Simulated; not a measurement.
InF3, relaxation

The input file (plane waves):

```yaml
crystal:
  lattice:
    - [2.410673, -1.756282, -4.401411]
    - [0.0, 2.982594, -4.401411]
    - [3.452483, 1.756282, 4.401411]
  atoms:
    - { symbol: F, position: [0.917, 0.583, 0.75], spin: 2.0 }
    - { symbol: F, position: [0.25, 0.917, 0.75] }
    - { symbol: F, position: [0.583, 0.25, 0.75] }
    - { symbol: F, position: [0.083, 0.417, 0.25] }
    - { symbol: F, position: [0.75, 0.083, 0.25] }
    - { symbol: F, position: [0.417, 0.75, 0.25] }
    - { symbol: In, position: [0.0, 0.0, 0.0] }
    - { symbol: In, position: [0.5, 0.5, 0.5] }
  symmetry: { tolerance: 0.0003 }
kpoints:
  mp_grid: { grid: [4, 4, 4], shift: [0, 0, 0] }
scf:
  occupations: { method: fermi_dirac }
  max_iter: 60
hamiltonian:
  pseudopotentials: { kind: paw }
  xc: pbe
basis:
  ecutwfc: 420
output:
  forces: true
  stress: true
  eigenvalues: true
relax:
  max_steps: 40
  cell: {}
```

Run with:

```bash
dft run input.yaml --threads 1 --pin off --max-ram 2560MiB --backend cpu --events-out ev --progress --plain --runs-dir out
```

Origin of the cell: a known structure type with other elements, at an estimated volume, so it need not be a known compound.

Output:

```
Error: inconsistent input (magnetization.spin_polarized): false but per-atom `spin:`, `per_species`, `initial_magnetization`, `magnetic_field`, or `spin_locking` is set
```

Task: What went wrong?

Result: It holds a moment without spin polarisation: `magnetization` left out; `crystal.atoms[0].spin` typed as 2.0. The input was rejected before any iteration.

The run behind this (8 atoms in its input) lasted 0.01 s of wall time on one thread (processor not recorded). The program was a development build.
